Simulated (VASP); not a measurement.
# Bi6Te8Se (Cm) in VASP: relaxation of cell and atoms with PBE

Aim: the relaxation of cell and atoms of Bi6Te8Se with PBE.

Everything below comes from runs of VASP 6.6.1. Logs are shortened: lines on timing, memory, paths and dates and some standing lists are left out, and cuts for length are marked.

**1. Starting point**

Symmetry: Cm, No. 8, monoclinic system. Conventional cell: a = 7.548 Å, b = 13.074 Å, c = 10.410 Å, α = 90.00°, β = 103.99°, γ = 90.00°. Bi (site symmetry m) is surrounded by 6 Te at 3.05 to 3.23 Å. Around Bi (site symmetry 1) lie 6 Te at 3.05 to 3.23 Å. Around Bi (site symmetry m) lie 5 Te at 3.05 to 3.23 Å and 1 Se at 3.05 Å. Around Bi (site symmetry 1) lie 5 Te at 3.05 to 3.23 Å and 1 Se at 3.05 Å. Around Te (site symmetry m) lie 6 Bi at 3.23 Å. Te (site symmetry 1) is surrounded by 6 Bi at 3.23 Å. Te (site symmetry 1) is surrounded by 3 Bi at 3.05 Å. Around Te (site symmetry m) lie 3 Bi at 3.05 Å.

The cell was built by a generator and needn't be a form met in nature.

**2. Relaxation of cell and atoms, PBE**

The input, INCAR:

```
ALGO = Normal
EDIFF = 1E-6
EDIFFG = -0.01
ENCUT = 600
GGA = PE
IBRION = 2
ISIF = 3
ISMEAR = 0
KPAR = 4
LASPH = True
LCHARG = False
LREAL = False
LWAVE = False
NELM = 80
NSW = 90
PREC = Accurate
SIGMA = 0.03
```

The input, KPOINTS:

```
k-points
0
Gamma
  4 4 4
```

The input, POSCAR:

```
Bi6Te8Se
1.0
    6.5371281500     -3.7742127000      0.0000000000
    0.0000000000     -7.5484254000      0.0000000000
    2.1790427200     -1.2580709000    -10.1009675900
Bi Te Se
6 8 1
Direct
    0.0666666700      0.6666666700      0.8000000000
    0.7333333300      0.3333333300      0.8000000000
    0.4000000000      0.0000000000      0.8000000000
    0.2666666700      0.6666666700      0.2000000000
    0.9333333300      0.3333333300      0.2000000000
    0.6000000000      0.0000000000      0.2000000000
    0.6666666700      0.6666666700      0.0000000000
    0.3333333300      0.3333333300      0.0000000000
    0.0000000000      0.0000000000      0.0000000000
    0.5428333300      0.3333333300      0.3715000000
    0.2095000000      0.0000000000      0.3715000000
    0.4571666700      0.6666666700      0.6285000000
    0.1238333300      0.3333333300      0.6285000000
    0.7905000000      0.0000000000      0.6285000000
    0.8761666700      0.6666666700      0.3715000000
```

Potentials or basis: VASP PAW PBE potentials, release 64 (Bi_d, Te, Se).

Run with:

```sh
$ cat potpaw_PBE.64/Bi_d/POTCAR potpaw_PBE.64/Te/POTCAR potpaw_PBE.64/Se/POTCAR > POTCAR
$ mpirun -np 4 vasp_std > vasp.out
```

OUTCAR:

```text
EDIFF = 1E-6
   EDIFFG = -0.01
   ENCUT = 600
   GGA = PE
   IBRION = 2
   ISIF = 3
   ISMEAR = 0
   LASPH = True
   LREAL = False
   NELM = 80
   NSW = 90
   PREC = Accurate

 ion  position               nearest neighbor table
   1  0.067  0.667  0.800-  12 3.05  14 3.05  13 3.05   9 3.23   7 3.23   8 3.23
   2  0.733  0.333  0.800-  14 3.05  13 3.05  12 3.05   8 3.23   9 3.23   7 3.23
   3  0.400  0.000  0.800-  12 3.05  14 3.05  13 3.05   8 3.23   9 3.23   7 3.23
   4  0.267  0.667  0.200-  11 3.05  15 3.05  10 3.05   7 3.23   9 3.23   8 3.23
   5  0.933  0.333  0.200-  10 3.05  11 3.05  15 3.05   9 3.23   8 3.23   7 3.23
   6  0.600  0.000  0.200-  10 3.05  11 3.05  15 3.05   7 3.23   9 3.23   8 3.23
   7  0.667  0.667  0.000-   6 3.23   4 3.23   1 3.23   5 3.23   3 3.23   2 3.23
   8  0.333  0.333  0.000-   3 3.23   2 3.23   5 3.23   6 3.23   1 3.23   4 3.23
   9  0.000  0.000  0.000-   5 3.23   1 3.23   3 3.23   6 3.23   2 3.23   4 3.23
  10  0.543  0.333  0.371-   6 3.05   5 3.05   4 3.05  13 3.62  14 3.62  12 3.62
  11  0.209  0.000  0.371-   4 3.05   6 3.05   5 3.05  13 3.62  14 3.62  12 3.62
  12  0.457  0.667  0.629-   3 3.05   1 3.05   2 3.05  11 3.62  10 3.62
  13  0.124  0.333  0.629-   2 3.05   3 3.05   1 3.05  11 3.62  10 3.62
  14  0.791  0.000  0.629-   2 3.05   3 3.05   1 3.05  11 3.62  10 3.62
  15  0.876  0.667  0.371-   4 3.05   6 3.05   5 3.05

  LATTYP: Found a base centered monoclinic cell.
 ALAT       =     7.5484253957
 B/A-ratio  =     1.7320508082
 C/A-ratio  =     1.3790473078
 COS(beta)  =    -0.2417127620

  Lattice vectors:

 A1 = (  -6.5371281500,  -3.7742127000,   0.0000000000)
 A2 = (   0.0000000000,   7.5484254000,   0.0000000000)
 A3 = (   2.1790427200,  -1.2580709000, -10.1009675900)

Analysis of symmetry for initial positions (statically):
=====================================================================
 Subroutine PRICEL returns:
 Original cell was already a primitive cell.

 Routine SETGRP: Setting up the symmetry group for a
 base centered monoclinic supercell.

 Subroutine GETGRP returns: Found  2 space group operations
 (whereof  1 operations were pure point group operations)
 out of a pool of  4 trial point group operations.

The static configuration has the point symmetry C_1 .
 The point group associated with its full space group is C_1h.

Analysis of symmetry for dynamics (positions and initial velocities):
=====================================================================
 Subroutine PRICEL returns:
 Original cell was already a primitive cell.

 Routine SETGRP: Setting up the symmetry group for a
 base centered monoclinic supercell.

 Subroutine GETGRP returns: Found  2 space group operations
 (whereof  1 operations were pure point group operations)
 out of a pool of  4 trial point group operations.

The dynamic configuration has the point symmetry C_1 .
 The point group associated with its full space group is C_1h.

 Subroutine INISYM returns: Found  2 space group operations
 (whereof  1 operations are pure point group operations),
 and found     1 'primitive' translations

----------------------------------------------------------------------------------------

                                     Primitive cell

  volume of cell :     498.4325

  direct lattice vectors                    reciprocal lattice vectors
     6.537128150 -3.774212700  0.000000000     0.152972372  0.000000000  0.033000139
     0.000000000 -7.548425400  0.000000000    -0.076486186 -0.132477960 -0.000000000
     2.179042720 -1.258070900-10.100967590     0.000000000  0.000000000 -0.099000417

  length of vectors
     7.548425396  7.548425400 10.409635720     0.156491392  0.152972372  0.099000417

  position of ions in fractional coordinates (direct lattice)
     0.066666670  0.666666670  0.800000000
     0.733333330  0.333333330  0.800000000
     0.400000000  1.000000000  0.800000000
     0.266666670  0.666666670  0.200000000
     0.933333330  0.333333330  0.200000000
     0.600000000  1.000000000  0.200000000
     0.666666670  0.666666670  0.000000000
     0.333333330  0.333333330  0.000000000
     0.000000000  0.000000000  0.000000000
     0.542833330  0.333333330  0.371500000
     0.209500000  1.000000000  0.371500000
     0.457166670  0.666666670  0.628500000
     0.123833330  0.333333330  0.628500000
     0.790500000  1.000000000  0.628500000
     0.876166670  0.666666670  0.371500000

[... 44 lines left out ...]
 Following reciprocal coordinates:
            Coordinates               Weight
  0.000000  0.000000  0.000000      1.000000
  0.250000  0.000000  0.000000      4.000000
  0.500000  0.000000  0.000000      2.000000
 -0.000000  0.250000 -0.000000      2.000000
  0.500000  0.250000  0.000000      2.000000
 -0.250000  0.250000  0.000000      4.000000
[... 16 lines left out ...]
 -0.250000  0.250000  0.500000      4.000000
 -0.000000  0.500000  0.500000      1.000000
   k-points           NKPTS =     24   k-points in BZ     NKDIM =     24   number of bands    NBANDS=     86
   number of dos      NEDOS =    301   number of ions     NIONS =     15
   total plane-waves  NPLWV = 302400
   dimension x,y,z NGX =    60 NGY =   60 NGZ =   84
   dimension x,y,z NGXF=   120 NGYF=  120 NGZF=  168
   ions per type =               6   8   1
   NGX,Y,Z   is equivalent  to a cutoff of  13.21, 13.21, 13.42 a.u.
   NGXF,Y,Z  is equivalent  to a cutoff of  26.43, 26.43, 26.83 a.u.
 SYSTEM =  unknown system
   PREC   = accura    normal or accurate (medium, high low for compatibility)
   ISTART =      0    job   : 0-new  1-cont  2-samecut
   ICHARG =      2    charge: 1-file 2-atom 10-const
   ISPIN  =      1    spin polarized calculation?
   LNONCOLLINEAR =      F non collinear calculations
   LSORBIT =      F    spin-orbit coupling
   LASPH  =      T    aspherical Exc in radial PAW
   ENCUT  =  600.0 eV  44.10 Ry    6.64 a.u.  15.08 15.08 20.79*2*pi/ulx,y,z
   NELM   =     80;   NELMIN=  2; NELMDL= -5     # of ELM steps
   EDIFF  = 0.1E-05   stopping-criterion for ELM
   LREAL  =      F    real-space projection
   EDIFFG = -.1E-01   stopping-criterion for IOM
   NSW    =     90    number of steps for IOM
   IBRION =      2    ionic relax: 0-MD 1-quasi-New 2-CG
   NFREE  =      1    steps in history (QN), initial steepest desc. (CG)
   ISIF   =      3    stress and relaxation
   ISYM   =      2    0-nonsym 1-usesym 2-fastsym
   POTIM  = 0.5000    time-step for ionic-motion
   TEBEG  =    0.0;   TEEND  =   0.0 temperature during run
   PSTRESS=    0.0 pullay stress
   NELECT =     144.0000    total number of electrons
   NUPDOWN=      -1.0000    fix difference up-down
   EMIN   =  10.00;   EMAX   =-10.00  energy-range for DOS
   EFERMI =   0.00;   METHOD = LEGACY
   ISMEAR =     0;   SIGMA  =   0.03  broadening in eV -4-tet -1-fermi 0-gaus
   EFERMI_NEDOS =   21; number of points for ismear=-14 and -15
   IALGO  =     38    algorithm
   IMIX   =      4    mixing-type and parameters
     AMIX     =   0.40;   BMIX     =  1.00
     AMIX_MAG =   1.60;   BMIX_MAG =  1.00
  volume/ion in A,a.u.               =      33.23       224.24
  Fermi-wavevector in a.u.,A,eV,Ry     =   1.082248  2.045153 15.935976  1.171261
  Thomas-Fermi vector in A             =   2.218285
   LORBIT       =      0    0 simple, 1 ext, 2 COOP (PROOUT), +10 PAW based schemes
   GGA     = PE    functional components
   LHFCALC =     F    Hartree Fock is set to
   AEXX    =    0.0000 exact exchange contribution
   IVDW    =     0    specifies the selected vdW correction
   LEPSILON=     F    determine dielectric tensor
   LRPA    =     F    only Hartree local field effects (RPA)
 conjugate gradient relaxation of ions
 non-spin polarized calculation
 Gauss-broadening in eV      SIGMA  =   0.03
  energy-cutoff  :      600.00
  volume of cell :      498.43
 maximum number of plane-waves:     16665
   NGX = 31   NGY = 31   NGZ = 41

--------------------------------------- Ionic step        1  -------------------------------------------

 number of electron     143.9999998 magnetization

 Free energy of the ion-electron system (eV)
  ---------------------------------------------------
  ext. energy  EPLUGINS =         0.00000000
  ---------------------------------------------------
  free energy    TOTEN  =       -55.34508958 eV

  energy without entropy =      -55.34508958  energy(sigma->0) =      -55.34508958

------------------------ aborting loop because EDIFF is reached ----------------------------------------

  FORCE on cell =-STRESS in cart. coord.  units (eV):
  Direction    XX          YY          ZZ          XY          YZ          ZX
  --------------------------------------------------------------------------------------
  -------------------------------------------------------------------------------------
  Total        6.4347989      6.4265756      5.9851653     -0.0071215     -0.0051713      0.0089571
  in kB       20.6842232     20.6577902     19.2389067     -0.0228917     -0.0166227      0.0287920
  external PRESSURE =      20.1936401 kB  Pullay stress =       0.0000000 kB
[... 128 lines left out ...]
  FREE ENERGIE OF THE ION-ELECTRON SYSTEM (eV)
  ---------------------------------------------------
  free  energy   TOTEN  =       -55.5261099236 eV

  energy  without entropy=      -55.5261099236  energy(sigma->0) =      -55.52610992

[... ionic steps 4 to 31 ...]

--------------------------------------- Ionic step       32  -------------------------------------------

 number of electron     143.9999995 magnetization

------------------------ aborting loop because EDIFF is reached ----------------------------------------
[... 93 lines left out ...]
--------------------------------------- Ionic step       34  -------------------------------------------

 number of electron     143.9999995 magnetization

 Free energy of the ion-electron system (eV)
  ---------------------------------------------------
  ext. energy  EPLUGINS =         0.00000000
  ---------------------------------------------------
  free energy    TOTEN  =       -55.72891160 eV

  energy without entropy =      -55.72891160  energy(sigma->0) =      -55.72891160

 E-fermi :   5.0140     XC(G=0):  -8.9277

 val. band max:        4.8842539279   @ k =   0.0000   0.0000   0.0000
 cond. band min:       5.4481819987   @ k =   0.0000   0.0000   0.0000
 fundamental gap:      0.5639280708
 Fermi energy:         5.0139569915

 k-point     1 :       0.0000    0.0000    0.0000
  band No.  band energies     occupation
      1     -18.0510      2.00000
      2     -18.0448      2.00000
      3     -18.0441      2.00000
      4     -18.0382      2.00000
      5     -18.0380      2.00000
      6     -18.0371      2.00000
[... 2077 lines left out ...]
     83       7.6048      0.00000
     84       7.9449      0.00000
 [bands above 84 left out]

------------------------ aborting loop because EDIFF is reached ----------------------------------------

  FORCE on cell =-STRESS in cart. coord.  units (eV):
  Direction    XX          YY          ZZ          XY          YZ          ZX
  --------------------------------------------------------------------------------------
  -------------------------------------------------------------------------------------
  Total        0.0277886      0.0206158      0.0274535     -0.0062118     -0.0070267      0.0121706
  in kB        0.0823015      0.0610578      0.0813090     -0.0183976     -0.0208110      0.0360456
  external PRESSURE =       0.0748894 kB  Pullay stress =       0.0000000 kB
[... 30 lines left out ...]
  FREE ENERGIE OF THE ION-ELECTRON SYSTEM (eV)
  ---------------------------------------------------
  free  energy   TOTEN  =       -55.7289116009 eV

  energy  without entropy=      -55.7289116009  energy(sigma->0) =      -55.72891160

 reached required accuracy - stopping structural energy minimisation
```

Wall time 1.6 h (4 MPI ranks of Intel Xeon 6975P-C (Granite Rapids), shared host); peak memory 1.4 GiB.

What came out:

| Item | Value |
| --- | --- |
| Free energy | -55.7289 eV |
| Relaxed volume | 36.06 Å³/atom |
| Relaxed cell | a = 7.652 Å, b = 7.652 Å, c = 10.967 Å, α = 83.33°, β = 76.58°, γ = 60.00° |
| Space group after relaxing (to 0.05 Å) | Cm (No. 8) |
| Energy gained by relaxing | 25.6 meV/atom |
| Ionic steps | 34 |
| Pressure after relaxing | 0.0 GPa |
| Largest force after relaxing | 0.010 eV/Å |
| Band gap on the k mesh | 0.56 eV, direct |

Forces in eV/Å, atoms in the order of the input:
```
Bi   0.000  0.000 -0.006
Bi   0.000  0.001  0.005
Bi   0.000 -0.001  0.005
Bi   0.008 -0.005  0.001
Bi  -0.002  0.008  0.001
Bi  -0.008 -0.003  0.001
Te   0.009 -0.005  0.000
Te  -0.007 -0.004  0.000
Te   0.000  0.008  0.000
Te   0.000  0.001  0.005
Te  -0.001  0.000  0.005
Te   0.001 -0.001 -0.006
Te  -0.001  0.000 -0.005
Te  -0.001  0.000 -0.005
Se   0.000  0.000 -0.002
```

The path:
```csv
step,energy change (eV),largest force (eV/Å),pressure (GPa),volume (Å³)
1,0.0000,0.9116,2.02,498.43
2,-0.1693,0.9426,-0.94,529.26
3,-0.1810,0.9353,-0.38,522.68
4,-0.2607,0.6716,-0.24,523.24
5,-0.3078,0.2061,0.04,524.07
6,-0.3213,0.1446,-0.03,524.99
7,-0.3316,0.1458,-0.16,526.77
8,-0.3399,0.1359,0.25,523.29
9,-0.3400,0.1350,0.28,523.02
10,-0.3478,0.0926,0.21,524.42
11,-0.3585,0.1151,0.05,527.96
12,-0.3592,0.1285,0.01,529.11
13,-0.3655,0.0840,0.02,530.41
14,-0.3716,0.0800,0.05,532.78
15,-0.3721,0.1072,0.07,533.67
16,-0.3758,0.0768,-0.13,537.01
17,-0.3760,0.0696,-0.18,537.88
18,-0.3790,0.0500,-0.09,537.50
19,-0.3803,0.0453,0.01,537.11
20,-0.3804,0.0506,0.04,537.00
21,-0.3812,0.0335,0.02,537.49
22,-0.3820,0.0468,-0.01,538.35
23,-0.3821,0.0528,-0.02,538.64
24,-0.3828,0.0292,0.02,538.65
25,-0.3829,0.0225,0.05,538.66
26,-0.3832,0.0221,-0.04,540.11
27,-0.3832,0.0211,-0.02,539.90
28,-0.3834,0.0155,0.00,539.95
29,-0.3834,0.0219,0.01,539.98
30,-0.3836,0.0151,0.00,540.34
31,-0.3837,0.0197,-0.02,540.92
32,-0.3838,0.0129,0.01,540.82
33,-0.3838,0.0135,0.01,540.80
34,-0.3838,0.0099,0.01,540.96
```

Final structure:
```
Bi Te Se
1.0
     6.62701   -3.82611    0.00167
     0.00006   -7.65211    0.00084
     2.20713   -1.27428  -10.66718
Bi Te Se
6 8 1
Direct
  0.06375 0.66667 0.80831
  0.73076 0.33325 0.80743
  0.39735 0.00008 0.80743
  0.26136 0.66667 0.19566
  0.93530 0.33951 0.19549
  0.60815 0.99382 0.19549
  0.66157 0.66667 0.00184
  0.33692 0.32896 0.00257
  0.99921 0.00438 0.00257
  0.54801 0.33321 0.35697
  0.21455 0.00012 0.35697
  0.45069 0.66667 0.64525
  0.11715 0.33576 0.64520
  0.78624 0.99758 0.64520
  0.88899 0.66667 0.33366
```

Caveat: spin-orbit coupling is left out, which as a rule narrows the gap of such compounds by several tenths of an eV; this functional lacks dispersion, which binds the layers, so the pressure and a relaxed spacing across them are unreliable. A k mesh can miss the band edges.
